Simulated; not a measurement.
**Settings compared: GeRh**

The input file (plane waves):

```yaml
crystal:
  lattice:
    - [3.014536, 0.0, 0.0]
    - [0.0, 3.014536, 0.0]
    - [0.0, 0.0, 3.014536]
  atoms:
    - { symbol: Ge, position: [0.0, 0.0, 0.0] }
    - { symbol: Rh, position: [0.5, 0.5, 0.5] }
  symmetry: { tolerance: 0.0003 }
kpoints:
  mp_grid: { grid: [6, 6, 6], shift: [0, 0, 0] }
magnetization:
  spin_polarized: false
scf:
  occupations: { method: tetrahedron }
hamiltonian:
  pseudopotentials: { kind: paw }
  xc: r2scan
basis:
  ecutwfc: 500
output:
  forces: true
  stress: true
  eigenvalues: true
  write_density: true
  write_potential: true
  elf: true
  volumetric_format: npy
```

The command:

```bash
dft run input.yaml --threads 1 --pin off --max-ram 2560MiB --backend cpu --events-out ev --progress --plain --runs-dir out
```

Origin of the cell: a known structure type with other elements, at an estimated volume, so it need not be a known compound.

Output of this run (shortened):

```
Warning: output.forces, output.stress, relax.cell or npt_langevin: where a Kohn–Sham band that disperses or a degenerate level is filled in part under the method tetrahedron, the forces or th […]
Pseudopotentials: kind: paw
Pseudopotential: Ge, paw, valence charge 14, recommended cutoff 500 eV (meta_gga), Ge.paw
Pseudopotential: Rh, paw, valence charge 17, recommended cutoff 500 eV (meta_gga), Rh.paw
Functional definition: r2SCAN
  exchange = r2scan_x(k0 = k0, k1 = k1, a1 = a1)
  correlation = r2scan_c
Crystal: 2 atoms, lattice volume = 27.394 Å³
Basis set: ecut = 500 eV, 739 PW (Γ), exchange–correlation on 96×96×96 points (64 copies of the dense FFT grid, shifted against one another)
Bands: 20, of which v1, the nominal top of the filled ones, is band 16 counted from 1 (15 counted from 0)
Symmetry: 48 space group operations
[… 8 lines left out …]
Initial density: superposition of atomic densities (neutral atoms: chi_scale 0, normalization atom), corrected by the library's trained network
Functional: x = r2scan, c = r2scan; τ floored in thin density (d = 2e-4 eV/Å³)
SCF iter   1: F=—  HF=-10718.677459 eV  Δρ=1.06e-2  dr2=1.82e-2  dr2_τ=1.34e-2
SCF iter   2: F=—  HF=-10718.697088 eV  Δρ=5.67e-3  dr2=4.69e-3  dr2_τ=4.25e-4  defer=1
SCF iter   3: F=—  HF=-10718.700242 eV  Δρ=2.82e-3  dr2=2.31e-3  dr2_τ=1.88e-4  defer=1
SCF iter   4: F=—  HF=-10718.697618 eV  Δρ=1.33e-3  dr2=6.39e-4  dr2_τ=5.60e-5  defer=1
SCF iter   5: F=—  HF=-10718.697974 eV  Δρ=5.68e-4  dr2=1.18e-4  dr2_τ=1.88e-6  defer=1
SCF iter   6: F=—  HF=-10718.698226 eV  Δρ=1.51e-4  dr2=8.03e-6  dr2_τ=1.25e-7  defer=1
SCF iter   7: F=—  HF=-10718.698309 eV  Δρ=2.38e-5  dr2=1.79e-7  dr2_τ=2.98e-9  defer=1
SCF iter   8: F=-10718.698321 eV  HF=-10718.698321 eV  Δρ=2.81e-6  dr2=2.52e-9  dr2_τ=3.00e-11
SCF 1 converged in 8 iterations: F = -10718.698321 eV  dr2 = 2.52e-9
SCF converged after 8 iterations
Stability not checked: this state was not tested for a lower state beside it, because cold or Methfessel-Paxton smearing, or corrected tetrahedra, fill the levels in a way that the test cannot read (fill_not_monotonic; […]
Free energy (F): -10718.698321 eV
Harris-Foulkes:  -10718.698321 eV  (|F-HF|=1.85e-9)
Internal energy: -10718.698841 eV  (E = F + TS)
E sigma→0 (E₀):  -10718.698321 eV
Entropy (-TS):   0.000520 eV (0.260 meV/atom)
Fermi energy:    19.862020 eV
--- Per-component energies (eV) ---
  E_band       = -158.831777
  E_kinetic    = 690.959351
  E_local      = -3455.643608  (includes V_loc(G=0)·N_el)
  E_nonlocal   = 778.881304
  E_hartree    = 1395.561470
  E_xc         = -287.740547
  E_vxc        = -385.410887  (∫ρ·V_xc dr)
  E_paw        = -5640.961850  (= ΣΔE_a)
  E_vpaw       = -604.308368  (= ΣTr[D̂ρ^β])
  E_aug_tail   = 0.000656  (compensation charges beyond the density's cutoff)
  E_vtau       = 25.568919  (kinetic-family band-sum trace: ∫τ·v_τ [+ j·A + Jᵃ·Aᵃ] dr)
  E_ewald      = -4198.299892
  E_core_change = -1.455725  (= ΣΔE_core)
  E_smearing   = 0.000520  (= −TS)
  Σ components = -10718.698321   (vs F -10718.698321, Δ=0.00e0)
--- Forces (eV/Å), atoms counted from 1 ---
  atom   1  Ge    -0.000000     0.000000     0.000000
  atom   2  Rh     0.000000     0.000000     0.000000
  max |Σ_I F_I| component: 0.0 eV/Å
--- Stress (GPa, compression-positive) ---
        6.554064       0.000000      -0.000000
        0.000000       6.554064       0.000000
        0.000000       0.000000       6.554064
  P = ⅓ Tr σ = 6.5541 GPa (65.541 kbar)
```

The same input was run again with these changes:

1. `scf.initial_density.chi_scale` default → 0.0
2. `kpoints.mp_grid.shift` [0, 0, 0] → [0.5, 0.5, 0.5]
3. `hamiltonian.hubbard` default → { sites: [{ species: Rh, l: d, u_eff: 5.0 }], double_counting: fll }; `scf.mixing.preconditioner` default → resta; `scf.initial_density.chi_scale` default → 0.0
4. `basis.ecutwfc` 500 → "520 ev"; `scf.max_iter` default → 60

| run | end | SCF iterations | P (GPa) | max force component (eV/Å) | moment (μB) | ΔE(σ→0) (meV/atom) |
| --- | --- | --- | --- | --- | --- | --- |
| base | converged | 8 | 6.55 | 0.000 | – | 0 |
| 1 | converged | 8 | 6.55 | 0.000 | – | 0.00 |
| 2 | converged | 7 | 7.25 | 0.000 | – | -3.83 |
| 3 | converged | 8 | 4.22 | 0.000 | – | – |
| 4 | input refused | 0 | – | – | – | – |

Energies are compared only where functional, datasets, charge and starting cell are the same.

Caveats of the base run: forces and stress under tetrahedra may miss the slope of the energy; no moments, though an odd count or open d shells may carry them; the k mesh is coarse if the cell is a metal.

Time of the base run: 1.7 s of wall time on 1 CPU thread(s) of a shared host, from the program's own first density.
